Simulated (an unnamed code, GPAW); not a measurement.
# Geometry or basis: what sets the conductance of a Na chain with two Fe atoms in line, part 2 of 4

How well does a Na chain with two Fe atoms in line conduct once its atoms have relaxed, and how much do cheaper levels lose?

GPAW 26.7.0 and the unnamed code; unnamed-code plane waves; relaxation of the junction with the lead ends held; PAW set soft_1 (the session's first sound run).

So far. Step 2 (Relaxing the atoms): The relaxation lowered the energy of the cell by 0.568 eV.

### Step 3. Plane-wave reference (PBE)

Plane waves give the reference curve, free of the bias of atom-centred orbitals.

This step: unnamed-code plane waves; Landauer transmission by layers, zero bias; PAW set soft_1 (unnamed code).

Contents of input.yaml:

```yaml
crystal:
  lattice:
    - [9.0, 0.0, 0.0]
    - [0.0, 9.0, 0.0]
    - [0.0, 0.0, 50.558]
  atoms:
    - { symbol: Na, position: [0.5, 0.5, 0.0326357846] }
    - { symbol: Na, position: [0.5, 0.5, 0.0979073539] }
    - { symbol: Na, position: [0.5, 0.5, 0.1631789232] }
    - { symbol: Na, position: [0.5, 0.5, 0.2284504925] }
    - { symbol: Na, position: [0.5, 0.5, 0.2937220618] }
    - { symbol: Na, position: [0.4734031107, 0.4849435005, 0.3852496115] }
    - { symbol: Na, position: [0.69116465, 0.5975368501, 0.4446676277] }
    - { symbol: Fe, position: [0.4163767486, 0.4551597765, 0.446586998], spin: 3.0 }
    - { symbol: Fe, position: [0.4662081859, 0.4860001932, 0.4864933051], spin: 3.0 }
    - { symbol: Na, position: [0.4961147812, 0.5011521452, 0.5501664685] }
    - { symbol: Na, position: [0.4999451039, 0.5025837439, 0.6227397361] }
    - { symbol: Na, position: [0.5, 0.5, 0.7062779382] }
    - { symbol: Na, position: [0.5, 0.5, 0.7715495075] }
    - { symbol: Na, position: [0.5, 0.5, 0.8368210768] }
    - { symbol: Na, position: [0.5, 0.5, 0.9020926461] }
    - { symbol: Na, position: [0.5, 0.5, 0.9673642154] }
magnetization:
  spin_polarized: true
kpoints:
  mp_grid: { grid: [1, 1, 2] }
hamiltonian:
  xc: pbe
  pseudopotentials: { kind: paw, paw: { folder: soft_1 } }
scf:
  occupations: { method: fermi_dirac, width: 0.1 }
output:
  transmission:
    leads: [[0, 1]]
    e_range: [-2, 2]
    de: 0.025
    kmesh: [1, 1]
    reduced_basis: true
  write_potential: true
  write_density: true
  volumetric_format: npy
  elf: true
```

On the command line:

```
dft run input.yaml --threads 4 --pin off --max-ram 8192MiB --backend cpu --events-out ev --progress --plain --runs-dir out
```

Numbers of over 12 decimals in the logs are rounded to 6 here.

The program printed:

```text
[...]
Crystal: 16 atoms, lattice volume = 4095.198 Å³
Basis set: ecut = 420 eV, 79949 PW (Γ)
Bands: 99, of which v1, the nominal top of the filled ones, is band 79 counted from 1 (78 counted from 0)
Symmetry: 1 space group operations
[...]
k-points: 2
[...]
Starting moments: Σ|m| = 6 μB on 2 of 16 sites
[...]
SCF iter   1: F=—  HF=-29754.509638 eV  |F-HF|=—  |Δ(HF+E_count)|=         —  Δρ=9.56e-3 (↑8.06e-3 ↓9.56e-3)  dr2=5.43e1  dr2_m=8.44e-2  M=5.866 μB ∫|m|=6.133 μB  β_m=0.30  ethr=3.10e-3  ⟨swp⟩=19.5  Hψ=2403  notcnv=0
[...]
SCF iter  23: F=-29756.774305 eV  HF=-29756.774305 eV  |F-HF|=1.32e-8  |Δ(HF+E_count)|=   2.21e-7  Δρ=6.09e-7 (↑3.85e-7 ↓6.09e-7)  dr2=4.49e-8  dr2_m=4.11e-9  M=6.088 μB ∫|m|=8.159 μB  ethr=5.00e-11  ⟨swp⟩=14.0  Hψ=1943  notcnv=0
SCF 1 converged in 23 iterations: F = -29756.774305 eV  dr2 = 4.49e-8
[...]
transmission: 128 of 768 steps passed
transmission: 192 of 768 steps passed
[...]
transmission: 768 of 768 steps passed
[...]
SCF iter   4: F=—  HF=-29756.774305 eV  |F-HF|=—  |Δ(HF+E_count)|=   1.21e-7  Δρ=2.38e-6 (↑1.44e-6 ↓2.38e-6)  dr2=2.69e-6  dr2_m=1.09e-8  M=6.088 μB ∫|m|=8.158 μB  β_m=0.36  ethr=2.85e-11  ⟨swp⟩=1.0  Hψ=1145  notcnv=0
WARN: The output density's exchange-correlation potential varies sharply where the density is thin. Do not read a vacuum level from v_tot or v_xc, or from such a field of the output density. On a cell that repeats whose density bears no net charge and no dipole along the vacuum's axis use v_es (v_loc + v_h of the components); under efield.dipole_correction with no amplitude use v_es + v_field, which holds any externa [...]
SCF converged after 23 iterations
Magnetization: 6.0881 μB (82.0441 up, 75.9559 down)
Absolute magnetization: 8.1655 μB (∫|ρ↑−ρ↓|, with the PAW one-centre terms)
[...]
Per-site moments (μB) at R_I (Å): [(0.00237684, 1.361250), (-0.00154098, 1.361250), (0.00467222, 1.361250), (-0.00271045, 1.361250), (0.00695061, 1.361250), (-0.017962, 1.301309), (-0.038414, 1.149652), (2.674036, 0.860220), (2.759710, 0.860220), (-0.013679, 1.333735), (0.00326981, 1.513604), (-0.00897707, 1.361250), (0.00190201, 1.361250), (-0.00200923, 1.361250), (0.00178237, 1.361250), (-0.00119279, 1.361250)]
Free energy (F): -29756.774305 eV
[...]
Internal energy: -29756.420953 eV  (E = F + TS)
E sigma→0 (E₀):  -29756.597629 eV
Entropy (-TS):   -0.353352 eV (-22.085 meV/atom)
Fermi energy:    -2.209679 eV
[...]
--- Band table (eV) ---
  k-point 0 ↑: bands = [... 75 lower, -3.2663, -3.0703, -2.9828, -2.8533, -2.6602, -2.5428, -2.2756, -2.1703, ... 16 higher]
  k-point 1 ↑: bands = [... 75 lower, -3.2663, -3.0693, -2.9867, -2.8425, -2.6912, -2.4758, -2.3777, -2.0343, ... 16 higher]
  k-point 0 ↓: bands = [... 75 lower, -2.3248, -2.0856, -1.9498, -1.7619, -1.7006, -1.6880, -1.4967, -1.3109, ... 16 higher]
  k-point 1 ↓: bands = [... 75 lower, -2.4043, -1.9991, -1.9454, -1.8749, -1.7616, -1.5650, -1.4264, -1.3610, ... 16 higher]
--- Transmission ---
  basis      : 717 plane waves across, 64 finite elements along
  points     : 1, standing for a mesh of 1 x 1
  filling    : by the input's occupations and mesh, since the crystals that have channels conduct as metals do. If one of these is a semiconductor, that mesh has misplaced its level
  energies   : 161 from -2.000000 to 2.000000 eV about the Fermi level, 0.025000 eV apart; the leads are filled to 0.000000 eV, and channels, transmission and decay are at 0.000000 eV
  crystal 0  : Na1, at the sites [0, 1], period 3.3000 Å, over 33.00 Å; its Hamiltonian steps by up to 13.1 meV
    offset         : up to 0.0000 Å between an atom of the period and one for which it stands
    filled         : 10.6 meV over the level at which it is neutral
    channels       : 1.000000e0 up, 1.000000e0 down
    conductance    : 9.5655e13 S/m² at 300 K; may be off by some 0.0 % by where its bands' edges are placed, 0.0 % from the distance to neutral
  junction   : crystal 0 to crystal 0, -0.00 to 47.26 Å
    transmission   : 5.450960e-1 up, 1.013341e-1 down
    error estimate : 5.527025e-5 up, 6.144597e-6 down from the reduction of the transverse basis, at the most 4.130124e-3 at 0.475000 eV
    conductance    : 3.1791e13 S/m² at 300 K (3.1785e13 on every other energy)
    error estimate : 0.0 % from the energy spacing and 0.0 % from band edges of the leads and from resonances (wavevectors taken as independent; lower de), 0.0 % from the reduction of the transverse basis, 2.0 % from the steps of its leads' Hamiltonians or their offsets (lay more layers), 0.6 % from the distance to neutral
    resistance     : 1.5239e-2 Ω µm² beyond half of each lead's own
```

It took 6.5 min on 4 threads of Arm Neoverse V1, shared host; peak memory 6.8 GiB; 15 min of CPU time.

In the SCF lines HF is the Harris–Foulkes energy and dr2 the Hartree energy of the density residual, in eV; the loop may stop once dr2 is under the threshold and the program's other checks hold. Hψ counts applications of the Hamiltonian.

Numbers from this step:

- free energy: -29756.7743 eV
- smearing term TS: 0.3534 eV
- magnetization: 6.088 μB
- absolute magnetization: 8.165 μB
- lead level: 0 eV from the Fermi level
- transmission at the Fermi level, spin up: 0.5451
- transmission at the Fermi level, spin down: 0.1013
- lead channels, spin up: 1
- lead channels, spin down: 1
- step of the potential along the lead: 13.1 meV
- offset of the lead: 0 Å
- filling of the lead less its bulk value, in size: 10.6 meV
- conductance: 0.3323 G₀

Each spin. Transmission, zone mean against energy, zero at the Fermi level:

```csv
energy (eV),"T, spin up","T, spin down"
-2.000,0,0
-1.800,0,0
-1.600,0,0
-1.400,0,0
-1.200,0,0
-1.000,0,0
-0.800,0.00196,3.1e-4
-0.600,0.0188,0.125
-0.400,0.154,0.452
-0.200,0.471,0.420
0.000,0.545,0.101
0.200,0.763,0.253
0.275,0.889,0.525
0.400,0.296,0.897
0.600,0.893,0.815
0.800,0.916,0.740
1.000,0.970,0.638
1.200,0.933,0.455
1.400,0.920,0.838
1.500,0.958,0.997
1.550,0.997,0.988
1.600,0.0591,0.974
1.800,1.00,0.932
1.900,1.00,1.00
1.950,1.07,0.983
2.000,0.970,0.897
```

Each spin. Table of open channels, zone mean by energy, zero at the Fermi level:

```csv
energy (eV),"channels, spin up","channels, spin down"
-0.900,0,0
-0.800,1,1
-0.700,1,1
-0.600,1,1
-0.500,1,1
-0.400,1,1
-0.300,1,1
-0.200,1,1
-0.100,1,1
0.000,1,1
0.100,1,1
0.200,1,1
0.300,1,1
0.400,1,1
0.500,1,1
0.600,1,1
0.700,1,1
0.800,1,1
0.900,1,1
1.000,1,1
1.100,1,1
1.200,1,1
1.300,1,1
1.400,1,1
1.500,1,1
1.600,1,1
1.700,1,1
1.800,3,3
1.900,3,3
2.000,3,3
```

At 0.0000 eV from the Fermi level; k in fractions of b1, b2; points that symmetry leaves. k resolved, by row:

```csv
spin,k1,k2,weight,t_junction_0,channels_crystal_0
up,0,0,1,0.5451,1
dn,0,0,1,0.1013,1
```

Crystal 0, spin up, k parallel (0, 0); distinct values, listed up to 1.5 1/Å. Im kz of the slowest decaying states against energy, zero at the Fermi level:

```csv
energy (eV),decay 1 (Å⁻¹),decay 2 (Å⁻¹),decay 3 (Å⁻¹),decay 4 (Å⁻¹)
-2.000,0.530,1.02,1.08,1.16
-1.800,0.481,0.989,1.06,1.14
-1.600,0.425,0.961,1.03,1.11
-1.400,0.362,0.932,1.01,1.09
-1.200,0.283,0.903,0.984,1.07
-1.000,0.171,0.872,0.958,1.04
-0.800,0.840,0.931,1.02,1.16
-0.600,0.807,0.903,0.990,1.14
-0.400,0.772,0.875,0.963,1.11
-0.200,0.736,0.845,0.935,1.09
0.000,0.698,0.814,0.907,1.07
0.200,0.658,0.782,0.878,1.04
0.400,0.615,0.749,0.847,1.02
0.600,0.569,0.714,0.815,0.990
0.800,0.519,0.677,0.783,0.963
1.000,0.463,0.638,0.748,0.935
1.200,0.400,0.596,0.712,0.907
1.400,0.325,0.551,0.675,0.877
1.600,0.226,0.502,0.634,0.847
1.800,0.447,0.592,0.815,0.890
2.000,0.384,0.545,0.782,0.859
```

Crystal 0, spin up, k parallel (0, 0). Re kz of states that move upwards against energy, zero at the Fermi level:

```csv
energy (eV),channel 1 (Å⁻¹),channel 2 (Å⁻¹),channel 3 (Å⁻¹)
-1.000,-,-,-
-0.800,0.148,-,-
-0.600,0.270,-,-
-0.400,0.353,-,-
-0.200,0.420,-,-
0.000,0.478,-,-
0.200,0.530,-,-
0.400,0.578,-,-
0.600,0.622,-,-
0.800,0.664,-,-
1.000,0.704,-,-
1.200,0.742,-,-
1.400,0.779,-,-
1.600,0.815,-,-
1.800,0.0594,0.0594,0.852
2.000,0.241,0.241,0.892
```

Crystal 0, spin dn, k parallel (0, 0); distinct values, listed up to 1.5 1/Å. The Im kz of the slowest decaying states by energy, zero at the Fermi level:

```csv
energy (eV),decay 1 (Å⁻¹),decay 2 (Å⁻¹),decay 3 (Å⁻¹),decay 4 (Å⁻¹)
-2.000,0.529,1.02,1.08,1.16
-1.800,0.479,0.988,1.06,1.14
-1.600,0.424,0.960,1.03,1.11
-1.400,0.360,0.931,1.01,1.09
-1.200,0.281,0.902,0.983,1.07
-1.000,0.167,0.871,0.957,1.04
-0.800,0.839,0.930,1.02,1.16
-0.600,0.806,0.903,0.989,1.14
-0.400,0.771,0.874,0.962,1.11
-0.200,0.735,0.844,0.935,1.09
0.000,0.697,0.814,0.906,1.07
0.200,0.656,0.782,0.877,1.04
0.400,0.613,0.748,0.846,1.02
0.600,0.567,0.713,0.815,0.989
0.800,0.517,0.676,0.782,0.962
1.000,0.461,0.637,0.747,0.934
1.200,0.398,0.595,0.711,0.906
1.400,0.322,0.550,0.673,0.876
1.600,0.222,0.501,0.633,0.846
1.800,0.446,0.590,0.814,0.889
2.000,0.383,0.544,0.781,0.859
```

Crystal 0, spin dn, k parallel (0, 0). Re kz of states that move upwards against energy, zero at the Fermi level:

```csv
energy (eV),channel 1 (Å⁻¹),channel 2 (Å⁻¹),channel 3 (Å⁻¹)
-0.900,-,-,-
-0.800,0.152,-,-
-0.700,0.221,-,-
-0.600,0.273,-,-
-0.500,0.317,-,-
-0.400,0.355,-,-
-0.300,0.390,-,-
-0.200,0.422,-,-
-0.100,0.452,-,-
0.000,0.480,-,-
0.100,0.506,-,-
0.200,0.532,-,-
0.300,0.556,-,-
0.400,0.579,-,-
0.500,0.602,-,-
0.600,0.624,-,-
0.700,0.645,-,-
0.800,0.665,-,-
0.900,0.685,-,-
1.000,0.705,-,-
1.100,0.724,-,-
1.200,0.743,-,-
1.300,0.762,-,-
1.400,0.780,-,-
1.500,0.798,-,-
1.600,0.816,-,-
1.700,0.834,-,-
1.800,0.0719,0.0719,0.853
1.900,0.180,0.180,0.872
2.000,0.244,0.244,0.893
```

The electrostatic potential energy of an electron (with the applied field's), less the Fermi level, planar mean oscillates, so the rows of the table below give means over windows of 2.5 Å about each position, cut where the curve ends. Its maxima inside the range that stand out by 2 % of the span (Å: eV): 3.2: 2.90, 6.6: 2.92, 9.8: 2.88, 13.2: 2.94, 17.0: 2.80, 20.8: 2.45, 23.7: 2.26, 26.1: 2.92, 29.8: 2.98, 33.6: 2.96, 37.4: 2.94, 40.6: 2.89, 44.0: 2.91, 47.2: 2.90. Its first 14 minima: 1.7: 1.39, 4.9: 1.39, 8.3: 1.39, 11.5: 1.39, 14.9: 1.30, 19.5: 1.01, 22.5: -0.691, 24.6: 1.23, 27.8: 1.26, 31.5: 1.35, 35.7: 1.33, 39.0: 1.40, 42.3: 1.38, 45.6: 1.39.

Table of electrostatic potential energy of an electron (with the applied field's), less the Fermi level, planar mean by z; means over each step:

```csv
z (Å),"electrostatic potential energy of an electron (with the applied field's), less the Fermi level, planar mean (eV)"
0.0,2.66
2.5,2.36
5.0,2.25
7.5,2.34
10.0,2.63
12.5,2.42
15.0,2.16
17.5,2.65
20.0,1.89
22.5,1.00
25.0,2.08
27.5,2.18
30.0,2.70
32.5,2.42
35.0,2.27
37.5,2.67
40.0,2.41
42.5,2.25
45.0,2.31
47.5,2.61
50.0,2.27
```

The valence density, planar mean (density) oscillates, so the rows of the table below give means over windows of 3.3 Å about each position, cut where the curve ends. Its first 14 maxima inside the range that stand out by 2 % of the span (Å: e/Å³): 1.7: 0.146, 4.9: 0.146, 8.3: 0.146, 11.5: 0.146, 14.9: 0.146, 19.5: 0.146, 22.5: 0.366, 24.6: 0.235, 27.8: 0.147, 31.5: 0.147, 35.7: 0.146, 39.0: 0.146, 42.3: 0.146, 45.6: 0.146. Its minima: 3.4: 0.00431, 6.5: 0.00440, 10.1: 0.00420, 12.9: 0.00469, 17.3: 0.00197, 20.5: 0.00660, 23.6: 0.0272, 26.7: 0.00424, 29.2: 0.00387, 33.7: 0.00252, 37.5: 0.00464, 40.6: 0.00422, 44.1: 0.00440, 47.3: 0.00431.

Valence density, planar mean against z; means over each step:

```csv
z (Å),density (e/Å³),rho spin (e/Å³)
1.65,0.0337,2.7e-5
4.95,0.0337,-1.7e-5
8.25,0.0337,5.4e-5
11.55,0.0337,-3.1e-5
14.85,0.0334,9.4e-5
18.15,0.0286,7.0e-5
21.45,0.0915,0.0109
24.75,0.0677,0.0119
28.05,0.0331,-3.3e-4
31.35,0.0332,-2.5e-5
34.65,0.0320,2.3e-4
37.95,0.0339,-2.8e-4
41.25,0.0335,2.5e-4
44.55,0.0338,-2.5e-4
47.85,0.0336,2.5e-4
```

Spin density in the ca plane at fractional y = 0.485, with atoms of Na and Fe within 0.2 Å of it.

Values in e/Å³, 13 rows by 16 columns, each cell a mean:
```
0.0 0.0 0.0 0.0 0.0 0.0 0.0 0.0 0.0 0.0 0.0 0.0 0.0 0.0 0.0 0.0
0.0 0.0 0.0 0.0 0.0 0.0 0.0 0.0 0.0 0.0 0.0 0.0 0.0 0.0 0.0 0.0
0.0 0.0 0.0 0.0 0.0 0.0 0.0 0.0 0.0 0.0 0.0 0.0 0.0 0.0 0.0 0.0
0.0 0.0 0.0 0.0 0.0 0.0 0.0 0.0 0.0 0.0 0.0 0.0 0.0 0.0 0.0 0.0
0.0 0.0 0.0 0.0 0.0 0.0 0.0 0.0 0.0 0.0 0.0 0.0 0.0 0.0 0.0 0.0
0.0 0.0 0.0 0.0 0.0 0.0 0.0 0.0 0.0 0.0 0.2 0.0 0.0 0.0 0.0 0.0
0.0 0.0 0.0 0.0 0.0 0.0 0.0 0.2 0.5 0.4 2.6 0.1 0.0 0.0 0.0 0.0
0.0 0.0 0.0 0.0 0.0 0.0 0.0 0.4 2.0 0.2 1.4 0.1 0.0 0.0 0.0 0.0
0.0 0.0 0.0 0.0 0.0 0.0 0.0 0.1 0.3 0.0 0.1 0.0 0.0 0.0 0.0 0.0
0.0 0.0 0.0 0.0 0.0 0.0 0.0 0.0 0.0 0.0 0.0 0.0 0.0 0.0 0.0 0.0
0.0 0.0 0.0 0.0 0.0 0.0 0.0 0.0 0.0 0.0 0.0 0.0 0.0 0.0 0.0 0.0
0.0 0.0 0.0 0.0 0.0 0.0 0.0 0.0 0.0 0.0 0.0 0.0 0.0 0.0 0.0 0.0
0.0 0.0 0.0 0.0 0.0 0.0 0.0 0.0 0.0 0.0 0.0 0.0 0.0 0.0 0.0 0.0
```
Columns run along c (16.0 Å, from fractional 0.29 to 0.60 of the cell), rows up along a (9.0 Å). Atoms in or near the plane, at fractional coordinates: Na at (0.29, 0.50), Na at (0.39, 0.47), Fe at (0.49, 0.47), Na at (0.55, 0.50).

Electrostatic potential energy in the ca plane at fractional y = 0.485, with atoms of Na and Fe within 0.2 Å of it. With pseudopotentials it is smooth inside the atoms' cores, unlike the true potential.

Ten even steps from '0' (-47 eV) to '9' (1 eV), each cell a mean:
```
99999999999999999999999999999999999999999999
99999999999999999999999999999999999999999999
99999999999999999999999999999999999999999999
99999999999999999999999999999999999999999999
99999999999999999999999999999999999999999999
99999999999999999999988899999999999999999999
99999999999999999999988899999999999999999999
99999999999999999999988899999999999999999999
99999999999999999999999999999999999999999999
87889999999998889999999999988999999887899999
30378999999886578999998999743589998721589999
00058999999850027999975688400058998400179999
10168999999840007999720147200038998500279999
64689999999861038999600026300058999754689999
88899999999987688999610037742479999988899999
99999999999998899999852369988899999999999999
99999999999999999999988899999999999999999999
99999999999999999999999999999999999999999999
99999999999999999999999999999999999999999999
99999999999999999999999999999999999999999999
99999999999999999999999999999999999999999999
99999999999999999999999999999999999999999999
99999999999999999999999999999999999999999999
99999999999999999999999999999999999999999999
```
Columns run along c (16.0 Å, from fractional 0.29 to 0.60 of the cell; values clipped at the 3rd and 97th percentile), rows up along a (9.0 Å). Atoms in or near the plane, at fractional coordinates: Na at (0.29, 0.50), Na at (0.39, 0.47), Fe at (0.49, 0.47), Na at (0.55, 0.50).

ELF in the ca plane at fractional y = 0.485, with atoms of Na and Fe within 0.2 Å of it. It is the smooth field of the valence electrons, not physical close to the nuclei.

Ten even steps from '0' (0.00) to '9' (0.99), each cell a mean:
```
44322110000001111000000000000000000000123456
55432110000112223322100000000000000001124566
76654211111123455543100000000000000001245678
88775432112345667652100000011000000112457888
99887643233456778752000000122111111124578999
99988765445567888751000000233222222335689999
87788876666777888851000001344433333334689999
32246887777665678862000002454444553211268999
00002788876310125874100024543345551000016999
12200488874000001586422345322224540022102896
55520279861014420266422344223213520355411694
53540179850045451154211222246422420444520583
54530179850154352143124322368522420454520593
34310389850035551142247632256422430145301795
00001589861013310242236532223212551001003898
10025888873000001553123323421123553100027999
65578887775310024653211124543223454322369999
98888876666543345543222234543323333334679999
99988765444444455433222233433222222223578999
88876543333333333322111122222111100112357889
77765322212222221111111111111000000001245778
65543211111111110000000000000000000000124567
44432110000000000000000000000000000000123456
44322100000000000000000000000000000000113455
```
Columns run along c (16.0 Å, from fractional 0.29 to 0.60 of the cell), rows up along a (9.0 Å). Atoms in or near the plane, at fractional coordinates: Na at (0.29, 0.50), Na at (0.39, 0.47), Fe at (0.49, 0.47), Na at (0.55, 0.50).

T at the Fermi level is 0.323 of 1 open channels a spin.

[end of part 2 of 4]

[Logs are printed without paths, hosts, clocks, repeated set-up lines and the standing remarks that a program may print on its own settings, such as how far it seeks lower states.]

[Hosts, paths, dates, database ids (printed as entryN), source tags and the programs' standing remarks are cut or masked in the printed files.]
